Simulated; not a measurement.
An input:

```yaml
crystal:
  lattice:
    - [14.0, 0.0, 0.0]
    - [0.0, 14.4, 0.0]
    - [0.0, 0.0, 14.8]
  atoms:
    - { symbol: Sb, position: [0.5, 0.5, 0.5], spin: 1.0 }
  symmetry: { detect: false, time_reversal: true }
hamiltonian:
  xc: pbesol
  pseudopotentials:
    kind: paw
    paw:
      Sb: "pseudopotentials/Sb.paw"
basis:
  ecutwfc: 420
  fft_grid_basis: typed
kpoints:
  mp_grid: { grid: [1, 1, 1], shift: [0, 0, 0] }
magnetization:
  spin_polarized: true
scf:
  occupations: { method: fermi_dirac, width: 0.01 }
```

and its output:

```
Warning: the record states the generating functional pbe (its physics header spells it `PBE`), which answers neither for hamiltonian.xc's functional nor for the pbesol family's — results may be inconsistent (PPs are generated against a specific XC)
Engine: dft, x86_64-unknown-linux-gnu
Pseudopotentials: kind: paw
Pseudopotential: Sb, paw, valence charge 15, recommended cutoff 420 eV (normal) 
Functional definition: PBEsol
  exchange = pbesol_x
  correlation = pbesol_c
Crystal: 1 atoms, lattice volume = 2983.680 Å³
Basis set: ecut = 420 eV, 58327 PW (Γ)
Bands: 12, of which v1, the nominal top of the filled ones, is band 8 counted from 1 (7 counted from 0)
Symmetry: 1 space group operations
k-points: 1
Non-local potential: Sb, projectors of the file, l = 0: 2, l = 1: 2, l = 2: 2, l = 3: 2
PAW form: soft (Blöchl's): semilocal exchange-correlation on the pseudo side does not see the compensation charge
PAW frozen core: Sb, regenerated for the run's functional, and the local potential with it (the file was generated under x = pbe(κ = 0.804, μ = 0.2195149727645171), c = pbe(β = 0.06672455060314922))
PAW one-centre angular grid: Sb, 590 points (default); XC on 64 Gauss nodes
Initial density: superposition of atomic densities (neutral atoms: chi_scale 0, normalization atom)
Starting moments: Σ|m| = 1 μB on 1 of 1 site
Initial wavefunctions: pseudopotential atomic-orbital guess
Functional: x = pbesol(κ = 0.804, μ = 0.12345679012345678), c = pbesol(β = 0.046)
iter 1 solved again at ethr=1.51e-5 eV; its pass at ethr=3.10e-3 eV (dr2=2.26e-3 eV) is discarded
SCF iter   1: F=—  HF=-6403.810245 eV  |F-HF|=—  |Δ(HF+E_count)|=         —  Δρ=5.57e-3 (↑5.57e-3 ↓5.35e-3)  dr2=2.93e-3  dr2_m=8.15e-1  M=3.000 μB ∫|m|=3.000 μB  β_m=1.00  ethr=1.51e-5  ⟨swp⟩=6.0  Hψ=237  notcnv=0
spin=Collinear: Resta preconditioning applied to the charge; magnetization (m = ρ↑ − ρ↓) channel mixes plain (no charge-response kernel on spin).
SCF iter   2: F=—  HF=-6404.883865 eV  |F-HF|=—  |Δ(HF+E_count)|=    1.07e0  Δρ=3.76e-4 (↑3.76e-4 ↓2.73e-4)  dr2=7.96e-3  dr2_m=2.40e-3  M=3.000 μB ∫|m|=3.000 μB  β_m=1.00  ethr=1.51e-5  ⟨swp⟩=10.0  Hψ=96  notcnv=0
SCF iter   3: F=—  HF=-6404.929714 eV  |F-HF|=—  |Δ(HF+E_count)|=   4.58e-2  Δρ=2.08e-4 (↑2.08e-4 ↓9.44e-5)  dr2=8.30e-3  dr2_m=1.29e-4  M=3.000 μB ∫|m|=3.000 μB  β_m=1.00  ethr=1.51e-5  ⟨swp⟩=4.5  Hψ=60  notcnv=0  defer=2
SCF iter   4: F=—  HF=-6404.962133 eV  |F-HF|=—  |Δ(HF+E_count)|=   3.24e-2  Δρ=3.24e-4 (↑3.24e-4 ↓1.43e-4)  dr2=2.08e-2  dr2_m=2.69e-4  M=3.000 μB ∫|m|=3.000 μB  β_m=1.00  ethr=1.51e-5  ⟨swp⟩=4.5  Hψ=50  notcnv=0  defer=2
SCF iter   5: F=—  HF=-6404.969087 eV  |F-HF|=—  |Δ(HF+E_count)|=   6.95e-3  Δρ=8.07e-5 (↑8.07e-5 ↓2.79e-5)  dr2=1.76e-4  dr2_m=7.16e-5  M=3.000 μB ∫|m|=3.000 μB  β_m=1.00  ethr=1.51e-5  ⟨swp⟩=6.5  Hψ=69  notcnv=0  defer=2
SCF iter   6: F=—  HF=-6404.976403 eV  |F-HF|=—  |Δ(HF+E_count)|=   7.32e-3  Δρ=4.26e-5 (↑4.26e-5 ↓2.17e-5)  dr2=2.73e-4  dr2_m=5.22e-6  M=3.000 μB ∫|m|=3.000 μB  β_m=1.00  ethr=1.17e-6  ⟨swp⟩=5.0  Hψ=47  notcnv=0  defer=2
SCF iter   7: F=—  HF=-6404.979993 eV  |F-HF|=—  |Δ(HF+E_count)|=   3.59e-3  Δρ=1.68e-5 (↑1.68e-5 ↓1.14e-5)  dr2=3.45e-5  dr2_m=2.90e-6  M=3.000 μB ∫|m|=3.000 μB  β_m=1.00  ethr=1.17e-6  ⟨swp⟩=4.0  Hψ=54  notcnv=0  defer=2
SCF iter   8: F=—  HF=-6404.981797 eV  |F-HF|=—  |Δ(HF+E_count)|=   1.80e-3  Δρ=9.44e-6 (↑9.44e-6 ↓7.60e-6)  dr2=1.55e-5  dr2_m=1.13e-6  M=3.000 μB ∫|m|=3.000 μB  β_m=0.30  ethr=2.30e-7  ⟨swp⟩=2.5  Hψ=39  notcnv=0  defer=2
Mixer restart at iter 8: flushing history
spin-set hold released at iteration 8 (site moments contracting): the magnetisation degrees of freedom join the quasi-Newton model from the next iteration; the mixer history was flushed
SCF iter   9: F=—  HF=-6404.982716 eV  |F-HF|=—  |Δ(HF+E_count)|=   9.19e-4  Δρ=9.40e-6 (↑9.40e-6 ↓7.70e-6)  dr2=5.03e-6  dr2_m=1.72e-6  M=3.000 μB ∫|m|=3.000 μB  β_m=0.65  ethr=1.03e-7  ⟨swp⟩=2.5  Hψ=37  notcnv=0  defer=2
SCF iter  10: F=—  HF=-6404.983619 eV  |F-HF|=—  |Δ(HF+E_count)|=   9.03e-4  Δρ=5.69e-6 (↑3.06e-6 ↓5.69e-6)  dr2=2.50e-7  dr2_m=5.09e-7  M=3.000 μB ∫|m|=3.000 μB  β_m=0.67  ethr=3.35e-8  ⟨swp⟩=2.0  Hψ=51  notcnv=0  defer=2
SCF iter  11: F=—  HF=-6404.983619 eV  |F-HF|=—  |Δ(HF+E_count)|=   4.41e-8  Δρ=1.91e-6 (↑1.91e-6 ↓1.33e-6)  dr2=1.66e-8  dr2_m=7.11e-8  M=3.000 μB ∫|m|=3.000 μB  β_m=0.74  ethr=6.67e-10  ⟨swp⟩=3.0  Hψ=57  notcnv=0
SCF iter  12: F=—  HF=-6404.983619 eV  |F-HF|=—  |Δ(HF+E_count)|=   1.84e-8  Δρ=4.12e-7 (↑1.95e-7 ↓4.12e-7)  dr2=3.85e-9  dr2_m=2.12e-9  M=3.000 μB ∫|m|=3.000 μB  β_m=0.72  ethr=1.11e-10  ⟨swp⟩=3.0  Hψ=52  notcnv=0
SCF iter  13: F=-6404.983619 eV  HF=-6404.983619 eV  |F-HF|=4.37e-11  |Δ(HF+E_count)|=   1.22e-9  Δρ=2.59e-8 (↑2.59e-8 ↓1.63e-8)  dr2=4.90e-11  dr2_m=6.07e-12  M=3.000 μB ∫|m|=3.000 μB  ethr=2.57e-11  ⟨swp⟩=3.0  Hψ=51  notcnv=0
SCF 1 converged in 13 iterations: F = -6404.983619 eV  dr2 = 4.90e-11
iteration 13: the least curvature of the free energy that was read at this close is 0.781 (0.984 in the run's own bands): not negative
SCF converged after 13 iterations
Magnetization: 3.0000 μB (9.0000 up, 6.0000 down)
Absolute magnetization: 3.0094 μB (∫|ρ↑−ρ↓|, with the PAW one-centre terms)
Spin contamination: 0.0009 ħ² per cell (⟨S²⟩ above its minimum at these occupations)
Per-site moments (μB) at R_I (Å): [(2.9999691390452026, 5.775)]
Free energy (F): -6404.983619 eV
Harris-Foulkes:  -6404.983619 eV  (|F-HF|=4.37e-11)
Internal energy: -6404.983619 eV  (E = F + TS)
E sigma→0 (E₀):  -6404.983619 eV
Fermi energy:    -4.334663 eV
--- Per-component energies (eV) ---
  E_band       = -370.935014
  E_kinetic    = 206.052935
  E_local      = -3688.831909  (includes V_loc(G=0)·N_el)
  E_nonlocal   = 362.971722
  E_hartree    = 1667.083993
  E_xc         = -135.205544
  E_vxc        = -93.449652  (∫ρ·V_xc dr)
  E_paw        = -4498.366868  (= ΣΔE_a)
  E_vpaw       = -491.845848  (= ΣTr[D̂ρ^β])
  E_aug_tail   = -0.000002  (compensation charges beyond the density's cutoff)
  E_ewald      = -319.019804
  E_core_change = 0.331857  (= ΣΔE_core)
  E_smearing   = -0.000000  (= −TS)
  E_closure    = 0.000000  (closes the sum)
  Σ components = -6404.983619   (vs F -6404.983619, Δ=0.00e0)
--- Band table (eV) ---
  k-point 0 ↑: bands = ["-33.1558", "-33.1558", "-33.1558", "-33.1558", "-33.1558", "-13.3137", "-5.3243", "-5.3243", "-5.3243", "-0.4551", "0.4270", "0.4789"]
  k-point 0 ↓: bands = ["-32.8813", "-32.8813", "-32.8813", "-32.8813", "-32.8813", "-11.4628", "-3.3451", "-3.3450", "-3.3450", "0.0532", "0.7275", "0.8022"]
```

Timing: the run behind this took 46 s of wall time on 2 threads (processor not recorded). The program was a development build.
